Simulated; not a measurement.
Method: DFT PBE, scalar-relativistic, plane waves, PAW. All cells share a 420 eV cutoff and Γ-centred k meshes spaced about 0.3 Å⁻¹ or finer (0.25 for metals, 2π included). No spin polarisation in the final relaxations.

These are static total energies at zero pressure. All come from trial cells, and lower structures may exist.

Question: Order these relaxed structures of ZnCdS2 by energy, lowest first, with the energy over the lowest of them.
A.

```cif
data_structure
_symmetry_space_group_name_H-M 'R3m:H'
_symmetry_Int_Tables_number 160
_cell_length_a 4.0072
_cell_length_b 4.0072
_cell_length_c 19.8474
_cell_angle_alpha 90.000
_cell_angle_beta 90.000
_cell_angle_gamma 120.000
_cell_volume 276.00
loop_
_atom_site_label
_atom_site_type_symbol
_atom_site_symmetry_multiplicity
_atom_site_Wyckoff_symbol
_atom_site_fract_x
_atom_site_fract_y
_atom_site_fract_z
_atom_site_occupancy
Zn1 Zn 3 a 0.66667 0.33333 0.33316 1
Cd1 Cd 3 a 0.33333 0.66667 0.16839 1
S1 S 3 a 0.00000 0.00000 0.11802 1
S2 S 3 a 0.33333 0.66667 0.29710 1
```

B.

```cif
data_structure
_symmetry_space_group_name_H-M 'Pna2_1'
_symmetry_Int_Tables_number 33
_cell_length_a 6.9319
_cell_length_b 8.0550
_cell_length_c 6.5637
_cell_angle_alpha 90.000
_cell_angle_beta 90.000
_cell_angle_gamma 90.000
_cell_volume 366.49
loop_
_atom_site_label
_atom_site_type_symbol
_atom_site_symmetry_multiplicity
_atom_site_Wyckoff_symbol
_atom_site_fract_x
_atom_site_fract_y
_atom_site_fract_z
_atom_site_occupancy
Zn1 Zn 4 a 0.07844 0.12589 0.99967 1
Cd1 Cd 4 a 0.08802 0.62373 0.99997 1
S1 S 4 a 0.90379 0.36205 0.89066 1
S2 S 4 a 0.93161 0.88794 0.85970 1
```

C.

```cif
data_structure
_symmetry_space_group_name_H-M 'P-4m2'
_symmetry_Int_Tables_number 115
_cell_length_a 3.9969
_cell_length_b 3.9969
_cell_length_c 5.7440
_cell_angle_alpha 90.000
_cell_angle_beta 90.000
_cell_angle_gamma 90.000
_cell_volume 91.76
loop_
_atom_site_label
_atom_site_type_symbol
_atom_site_symmetry_multiplicity
_atom_site_Wyckoff_symbol
_atom_site_fract_x
_atom_site_fract_y
_atom_site_fract_z
_atom_site_occupancy
Zn1 Zn 1 a 0.00000 0.00000 0.00000 1
Cd1 Cd 1 c 0.50000 0.50000 0.50000 1
S1 S 2 g 0.50000 0.00000 0.77510 1
```

Answer: B (0 meV/atom), C (11 meV/atom), A (25 meV/atom). Forms: B Zn and Cd ordered on wurtzite sites, Pna2_1; C Zn and Cd ordered on zinc blende sites, P-4m2; A Zn and Cd ordered on zinc blende sites, R3m. Counting S atoms around Cd and Zn (those within 1.25 times the shortest such distance or 1.15 times the sum of covalent radii): B has Zn 4, Cd 4; C has Zn 4, Cd 4; A has Zn 4, Cd 4.

With atoms moved at random, Pna2_1 came back. Without a clear test, and held by symmetry: P-4m2 and R3m. Some structure types and database cells were kept out of the candidates from the start, so a known form may be missing.

Run times: 6 of the runs behind this (PBE cell relaxation; inputs of 4 to 16 atoms) took 19 s to 6.3 min of wall time each (median 2.2 min), on 1 to 4 threads of AMD EPYC 7571. Launch command of the longest: `dft run input.yaml --threads 1 --pin off --max-ram 2560MiB --backend cpu --events-out ev --progress --plain --runs-dir out`. The hosts were shared, and the program was a development build.
